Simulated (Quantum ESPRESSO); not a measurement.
# Grüneisen parameters and expansion of HfO2 (Fm-3m), part 4 of 8

Aim: how the vibrations of HfO2 shift with volume, and the expansion that follows.

Quantum ESPRESSO 7.5; DFT PBEsol, scalar-relativistic, plane waves, GBRV ultrasoft pseudopotentials.

So far. Step 3 (Relaxation): After the last step pw.x solved the final cell once more on a basis chosen for it, which moves the energy without moving the atoms. Step 4 (Self-consistent run): On a basis chosen for the relaxed cell the pressure is 0.027 GPa, small enough for phonons.

### Step 5. Born charges and dielectric tensor

In a polar crystal the Born charges and ε∞ give the long-range dipole term that a finite supercell misses. They are those of this k-mesh and were not tested on a denser one; where the gap is small they converge slowly, and the LO modes with them.

The input, ph.in:

```
phonons
&inputph
   prefix = 'x'
   outdir = './tmp'
   fildyn = 'x.dyn'
   tr2_ph = 1.0d-18
   epsil = .true.
/
0.000000000 0.000000000 0.000000000
```

The input, scf.in:

```
&control
   calculation = 'scf'
   prefix = 'x'
   outdir = './tmp'
   pseudo_dir = './pseudo'
   tprnfor = .true.
   tstress = .true.
/
&system
   ibrav = 0
   nat = 3
   ntyp = 2
   ecutwfc = 45.0
   ecutrho = 270.0
   occupations = 'fixed'
   nbnd = 14
/
&electrons
   conv_thr = 1.0d-12
   mixing_beta = 0.7
   electron_maxstep = 100
/
ATOMIC_SPECIES
 Hf    178.4900  Hf.upf
 O      15.9990  O.upf
CELL_PARAMETERS angstrom
     0.000000000    2.514478716    2.514478716
     2.514478716    0.000000000    2.514478716
     2.514478716    2.514478716    0.000000000
ATOMIC_POSITIONS crystal
 Hf     0.000000000   0.000000000   0.000000000
 O      0.250000000   0.250000000   0.250000000
 O      0.750000000   0.750000000   0.750000000
K_POINTS automatic
 8 8 8 0 0 0
```

The run is started by

```sh
$ OMP_NUM_THREADS=1 mpirun -n 4 ph.x -nk 4 -in ph.in > ph.out
```

Output:

```text
[banner, memory and clock lines left out]
Program PHONON v.7.5

     ./tmp/x.save/

     IMPORTANT: XC functional enforced from input :
     Exchange-correlation= PBESOL
                           (   1   4  10   8   0   0   0)
     Any further DFT definition will be discarded
     Please, verify this is what you really want

     G-vector sticks info

     negative rho (up, down):  1.170E-01 0.000E+00
     Reading collected, re-writing distributed wavefunctions in ./tmp/

     Number and degeneracy of irreps per q-point
       N         xq(1)         xq(2)         xq(3)   N irreps
       1   0.000000000   0.000000000   0.000000000       3
        3   3   3

     Calculation of q =    0.0000000   0.0000000   0.0000000

     phonons

     bravais-lattice index     =            0
     lattice parameter (alat)  =       6.7199  a.u.
     unit-cell volume          =     214.5707 (a.u.)^3
     number of atoms/cell      =            3
     number of atomic types    =            2
     kinetic-energy cut-off    =      45.0000  Ry
     charge density cut-off    =     270.0000  Ry
     convergence threshold     =      1.0E-18
     beta                      =       0.7000
     number of iterations used =            4
     Exchange-correlation= PBESOL
                           (   1   4  10   8   0   0   0)

     celldm(1)=    6.71988  celldm(2)=    0.00000  celldm(3)=    0.00000
     celldm(4)=    0.00000  celldm(5)=    0.00000  celldm(6)=    0.00000

     crystal axes: (cart. coord. in units of alat)
               a(1) = (  0.0000  0.7071  0.7071 )
               a(2) = (  0.7071  0.0000  0.7071 )
               a(3) = (  0.7071  0.7071  0.0000 )

     reciprocal axes: (cart. coord. in units 2 pi/alat)
               b(1) = ( -0.7071  0.7071  0.7071 )
               b(2) = (  0.7071 -0.7071  0.7071 )
               b(3) = (  0.7071  0.7071 -0.7071 )

     Atoms inside the unit cell:

     Cartesian axes

     site n.  atom      mass           positions (alat units)
        1  Hf    178.4900   tau(    1) = (    0.00000    0.00000    0.00000  )
        2  O      15.9990   tau(    2) = (    0.35355    0.35355    0.35355  )
        3  O      15.9990   tau(    3) = (    1.06066    1.06066    1.06066  )

     Computing dynamical matrix for
                    q = (   0.0000000   0.0000000   0.0000000 )

     49 Sym.Ops. (with q -> -q+G )

     G cutoff =  308.8358  (  16145 G-vectors)     FFT grid: ( 36, 36, 36)
     G cutoff =  205.8906  (   8801 G-vectors)  smooth grid: ( 30, 30, 30)
     number of k points=    29
                       cart. coord. in units 2pi/alat
        k(    1) = (   0.0000000   0.0000000   0.0000000), wk =   0.0039062
        k(    2) = (   0.0883883   0.0883883  -0.0883883), wk =   0.0312500
        k(    3) = (   0.1767767   0.1767767  -0.1767767), wk =   0.0312500
        k(    4) = (   0.2651650   0.2651650  -0.2651650), wk =   0.0312500
        k(    5) = (  -0.3535534  -0.3535534   0.3535534), wk =   0.0156250
        k(    6) = (   0.1767767   0.0000000   0.0000000), wk =   0.0234375
        k(    7) = (   0.2651650   0.0883883  -0.0883883), wk =   0.0937500
        k(    8) = (   0.3535534   0.1767767  -0.1767767), wk =   0.0937500
        k(    9) = (  -0.2651650  -0.4419417   0.4419417), wk =   0.0937500
        k(   10) = (  -0.1767767  -0.3535534   0.3535534), wk =   0.0937500
        k(   11) = (  -0.0883883  -0.2651650   0.2651650), wk =   0.0937500
        k(   12) = (   0.0000000  -0.1767767   0.1767767), wk =   0.0468750
        k(   13) = (   0.3535534   0.0000000   0.0000000), wk =   0.0234375
        k(   14) = (   0.4419417   0.0883883  -0.0883883), wk =   0.0937500
        k(   15) = (  -0.1767767  -0.5303301   0.5303301), wk =   0.0937500
        k(   16) = (  -0.0883883  -0.4419417   0.4419417), wk =   0.0937500
[...]
k(   22) = (   0.3535534   0.1767767   0.0000000), wk =   0.0937500
        k(   23) = (  -0.2651650  -0.4419417   0.6187184), wk =   0.1875000
        k(   24) = (  -0.1767767  -0.3535534   0.5303301), wk =   0.0937500
        k(   25) = (  -0.1767767  -0.5303301   0.7071068), wk =   0.0937500
        k(   26) = (  -0.0883883  -0.4419417   0.6187184), wk =   0.1875000
        k(   27) = (   0.0000000  -0.3535534   0.5303301), wk =   0.0937500
        k(   28) = (  -0.7071068   0.1767767  -0.0000000), wk =   0.0468750
        k(   29) = (  -0.7071068   0.3535534   0.0000000), wk =   0.0234375

     PseudoPot. # 1 for Hf read from file:
     ./pseudo/Hf.upf
     Pseudo is Ultrasoft + core correction, Zval = 12.0
     Using radial grid of  921 points,  8 beta functions with:
                l(1) =   0
                l(2) =   0
                l(3) =   0
                l(4) =   1
                l(5) =   1
                l(6) =   2
                l(7) =   2
                l(8) =   3
     Q(r) pseudized with  6 coefficients,  rinner =    1.200   1.200   1.200
                                                       1.200   1.200   1.200
                                                       1.200

     PseudoPot. # 2 for O  read from file:
     ./pseudo/O.upf
     Pseudo is Ultrasoft + core correction, Zval =  6.0
     Using radial grid of  737 points,  5 beta functions with:
                l(1) =   0
                l(2) =   0
                l(3) =   1
                l(4) =   1
                l(5) =   2
     Q(r) pseudized with  8 coefficients,  rinner =    0.900   0.900   0.900
                                                       0.900   0.900

     Mode symmetry, O_h (m-3m)  point group:

     Electric field:
     Dielectric constant
     Born effective charges as d Force / d E

     Atomic displacements:
     There are    3 irreducible representations

     Representation     1      3 modes -  To be done

     Representation     2      3 modes -  To be done

     Representation     3      3 modes -  To be done

     Alpha used in Ewald sum =   2.6000

     negative rho (up, down):  1.170E-01 0.000E+00

     Electric Fields Calculation

      thresh= 1.000E-02 alpha_mix =  0.700 |ddv_scf|^2 =  3.656E-08

      thresh= 1.912E-05 alpha_mix =  0.700 |ddv_scf|^2 =  9.099E-10

      thresh= 3.016E-06 alpha_mix =  0.700 |ddv_scf|^2 =  7.162E-11

      thresh= 8.463E-07 alpha_mix =  0.700 |ddv_scf|^2 =  3.087E-12

      thresh= 1.757E-07 alpha_mix =  0.700 |ddv_scf|^2 =  5.457E-14

      thresh= 2.336E-08 alpha_mix =  0.700 |ddv_scf|^2 =  1.544E-16

      thresh= 1.243E-09 alpha_mix =  0.700 |ddv_scf|^2 =  1.336E-17

      thresh= 3.656E-10 alpha_mix =  0.700 |ddv_scf|^2 =  7.034E-20

     End of electric fields calculation

          Dielectric constant in cartesian axis

          (       5.262220533      -0.000000000       0.000000000 )
          (      -0.000000000       5.262220533      -0.000000000 )
          (      -0.000000000       0.000000000       5.262220533 )

          Effective charges (d Force / dE) in cartesian axis without acoustic sum rule applied (asr)

           atom    1  Hf    Mean Z*:        5.52213
      Ex  (        5.52213       -0.00000        0.00000 )
      Ey  (        0.00000        5.52213        0.00000 )
      Ez  (        0.00000        0.00000        5.52213 )
           atom    2  O     Mean Z*:       -2.76153
      Ex  (       -2.76153        0.00000        0.00000 )
      Ey  (        0.00000       -2.76153        0.00000 )
      Ez  (        0.00000        0.00000       -2.76153 )
           atom    3  O     Mean Z*:       -2.76153
      Ex  (       -2.76153        0.00000       -0.00000 )
      Ey  (        0.00000       -2.76153       -0.00000 )
      Ez  (        0.00000        0.00000       -2.76153 )

          Effective charges Sum: Mean:       -0.00093
             -0.00093        0.00000        0.00000
              0.00000       -0.00093        0.00000
              0.00000        0.00000       -0.00093

          Effective charges (d Force / dE) in cartesian axis with asr applied:
           atom    1  Hf    Mean Z*:        5.52244
      E*x (        5.52244       -0.00000        0.00000 )
      E*y (       -0.00000        5.52244       -0.00000 )
      E*z (        0.00000       -0.00000        5.52244 )
           atom    2  O     Mean Z*:       -2.76122
      E*x (       -2.76122        0.00000        0.00000 )
      E*y (       -0.00000       -2.76122        0.00000 )
      E*z (        0.00000        0.00000       -2.76122 )
           atom    3  O     Mean Z*:       -2.76122
      E*x (       -2.76122        0.00000       -0.00000 )
      E*y (        0.00000       -2.76122       -0.00000 )
      E*z (       -0.00000        0.00000       -2.76122 )

     Representation #   1 modes #   1   2   3

     Self-consistent Calculation

      thresh= 1.000E-02 alpha_mix =  0.700 |ddv_scf|^2 =  1.473E-06

      thresh= 1.214E-04 alpha_mix =  0.700 |ddv_scf|^2 =  3.639E-08

      thresh= 1.908E-05 alpha_mix =  0.700 |ddv_scf|^2 =  2.216E-11

      thresh= 4.708E-07 alpha_mix =  0.700 |ddv_scf|^2 =  2.820E-13

      thresh= 5.310E-08 alpha_mix =  0.700 |ddv_scf|^2 =  6.478E-16

      thresh= 2.545E-09 alpha_mix =  0.700 |ddv_scf|^2 =  2.504E-17

      thresh= 5.004E-10 alpha_mix =  0.700 |ddv_scf|^2 =  1.785E-19

     End of self-consistent calculation

     Convergence has been achieved

     Representation #   2 modes #   4   5   6

     Self-consistent Calculation

      thresh= 1.000E-02 alpha_mix =  0.700 |ddv_scf|^2 =  6.689E-07

[...]
End of self-consistent calculation

     Convergence has been achieved

     Representation #   3 modes #   7   8   9

     Self-consistent Calculation

      thresh= 1.000E-02 alpha_mix =  0.700 |ddv_scf|^2 =  1.219E-06

      thresh= 1.104E-04 alpha_mix =  0.700 |ddv_scf|^2 =  4.200E-08

      thresh= 2.049E-05 alpha_mix =  0.700 |ddv_scf|^2 =  1.329E-09

      thresh= 3.645E-06 alpha_mix =  0.700 |ddv_scf|^2 =  7.115E-12

      thresh= 2.667E-07 alpha_mix =  0.700 |ddv_scf|^2 =  2.050E-14

      thresh= 1.432E-08 alpha_mix =  0.700 |ddv_scf|^2 =  4.356E-16

      thresh= 2.087E-09 alpha_mix =  0.700 |ddv_scf|^2 =  3.818E-18

      thresh= 1.954E-10 alpha_mix =  0.700 |ddv_scf|^2 =  8.082E-20

     End of self-consistent calculation

     Convergence has been achieved

     Number of q in the star =    1
     List of q in the star:
          1   0.000000000   0.000000000   0.000000000

          Dielectric constant in cartesian axis

          (       5.262220533      -0.000000000       0.000000000 )
          (      -0.000000000       5.262220533      -0.000000000 )
          (      -0.000000000       0.000000000       5.262220533 )

          Effective charges (d Force / dE) in cartesian axis without acoustic sum rule applied (asr)

           atom    1  Hf    Mean Z*:        5.52213
      Ex  (        5.52213       -0.00000        0.00000 )
      Ey  (        0.00000        5.52213        0.00000 )
      Ez  (        0.00000        0.00000        5.52213 )
           atom    2  O     Mean Z*:       -2.76153
      Ex  (       -2.76153        0.00000        0.00000 )
      Ey  (        0.00000       -2.76153        0.00000 )
      Ez  (        0.00000        0.00000       -2.76153 )
           atom    3  O     Mean Z*:       -2.76153
      Ex  (       -2.76153        0.00000       -0.00000 )
      Ey  (        0.00000       -2.76153       -0.00000 )
      Ez  (        0.00000        0.00000       -2.76153 )

          Effective charges Sum: Mean:       -0.00093
             -0.00093        0.00000        0.00000
              0.00000       -0.00093        0.00000
              0.00000        0.00000       -0.00093

          Effective charges (d Force / dE) in cartesian axis with asr applied:
           atom    1  Hf    Mean Z*:        5.52244
      E*x (        5.52244       -0.00000        0.00000 )
      E*y (       -0.00000        5.52244       -0.00000 )
      E*z (        0.00000       -0.00000        5.52244 )
           atom    2  O     Mean Z*:       -2.76122
      E*x (       -2.76122        0.00000        0.00000 )
      E*y (       -0.00000       -2.76122        0.00000 )
      E*z (        0.00000        0.00000       -2.76122 )
           atom    3  O     Mean Z*:       -2.76122
      E*x (       -2.76122        0.00000       -0.00000 )
      E*y (        0.00000       -2.76122       -0.00000 )
      E*z (       -0.00000        0.00000       -2.76122 )

     Diagonalizing the dynamical matrix

     q = (    0.000000000   0.000000000   0.000000000 )

 **************************************************************************
     freq (    1) =      -0.446939 [THz] =     -14.908289 [cm-1]
     freq (    2) =      -0.446939 [THz] =     -14.908289 [cm-1]
     freq (    3) =      -0.446939 [THz] =     -14.908289 [cm-1]
     freq (    4) =       7.448074 [THz] =     248.441001 [cm-1]
     freq (    5) =       7.448074 [THz] =     248.441001 [cm-1]
     freq (    6) =       7.448074 [THz] =     248.441001 [cm-1]
     freq (    7) =      17.627596 [THz] =     587.993308 [cm-1]
     freq (    8) =      17.627596 [THz] =     587.993308 [cm-1]
     freq (    9) =      17.627596 [THz] =     587.993308 [cm-1]
 **************************************************************************

     Mode symmetry, O_h (m-3m)  point group:

     freq (   1-   3) =        -14.9  [cm-1]   --> T_1u G_15  G_4- I
     freq (   4-   6) =        248.4  [cm-1]   --> T_1u G_15  G_4- I
     freq (   7-   9) =        588.0  [cm-1]   --> T_2g G_25' G_5+ R
```

Wall time 1.8 min (4 MPI ranks of Arm Neoverse V1, shared host).

ε∞:

```
5.26 0.00 0.00
0.00 5.26 0.00
0.00 0.00 5.26
```

Born charge (rows field, columns displacement), before the sum rule (e), principal values of the symmetric part by kind of site:

| atom | atoms with these values | low | middle | high | mean |
| --- | --- | --- | --- | --- | --- |
| Hf1 | 1 | 5.52 | 5.52 | 5.52 | 5.52 |
| O2 | 2 | -2.76 | -2.76 | -2.76 | -2.76 |

In full for O2:

```
-2.76  0.00  0.00
 0.00 -2.76  0.00
 0.00  0.00 -2.76
```

The Born charges sum to zero within 9.3e-4 e; the rest is removed before use. Acoustic frequencies in this log differ from zero by the error of the sum rule, which ph.x does not impose. This version of ph.x has a suspected fault in its gradient-corrected response, so the tensors carry some doubt.

[end of part 4 of 8]

[Logs are printed without paths, hosts, clocks, repeated set-up lines and the standing remarks that a program may print on its own settings, such as how far it seeks lower states.]

[Hosts, paths, dates, database ids (printed as entryN), source tags and the programs' standing remarks are cut or masked in the printed files.]

[A step with changed settings may run another functional than the one named; its input shows which.]

[Of the runs on displaced cells, only some may be shown.]
